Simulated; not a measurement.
A trial cell of SiGe3C4, before relaxation:

```
CELL_PARAMETERS angstrom
3.52898 0.00000 0.00000
0.00000 3.52898 0.00000
0.00000 0.00000 9.98145
ATOMIC_POSITIONS crystal
Si 0.00000 0.00000 0.00000
Ge 0.50000 0.50000 0.25000
Ge 0.00000 0.00000 0.50000
Ge 0.50000 0.50000 0.75000
C 0.50000 0.00000 0.62500
C 0.00000 0.50000 0.87500
C 0.50000 0.00000 0.12500
C 0.00000 0.50000 0.37500
```

All numbers below come from DFT PBE, scalar-relativistic, plane waves, PAW. Cutoff 420 eV, Gaussian smearing, Γ-centred meshes. Cell and atoms relax first on a coarse mesh and then on a converged one. In between, the cell is made exact in the group found at 0.06 Å. The steps can't lower the symmetry of their start. No spin polarisation.

A guess keeps its type if space group and coordination stay and the shape of the cell changes little (axis ratios within about 15 %, angles within 6°); the volume may change.

Question: Does it keep its structure type, or change into something else?

Answer: It keeps its type. The symmetry stays P-4m2 (No. 115). The volume per atom shrinks by 24.3 %, from 15.5 to 11.8 Å³. The shortest distance goes from 2.16 Å (Ge–C and Si–C) to 1.92 Å (Si–C). The ratio c/a of the conventional cell changes by a factor of 1.00. Counting neighbours within 15 % of an atom's shortest distance, the start has C 4, Ge 4, Si 4 and the end C 4, Ge 4, Si 4.

The last run used an 8×8×4 mesh (in the run's order of axes) for its 8-atom cell and Gaussian smearing of 0.02 eV. Symmetry constrained the relaxation, so the result can be a saddle point.

Wall times with 8 atoms in the input, where recorded: PBE single point, 5.7 s; PBE cell relaxation (2 runs), 41 to 44 s each. They ran on one thread of AMD EPYC 7R43 (Zen 3). Launch command: `dft run input.yaml --threads 1 --pin off --max-ram 2560MiB --backend cpu --events-out ev --progress --plain --runs-dir out`. The times give a sense of scale, and aren't a controlled comparison. The hosts were shared with other jobs. The program was a development build.
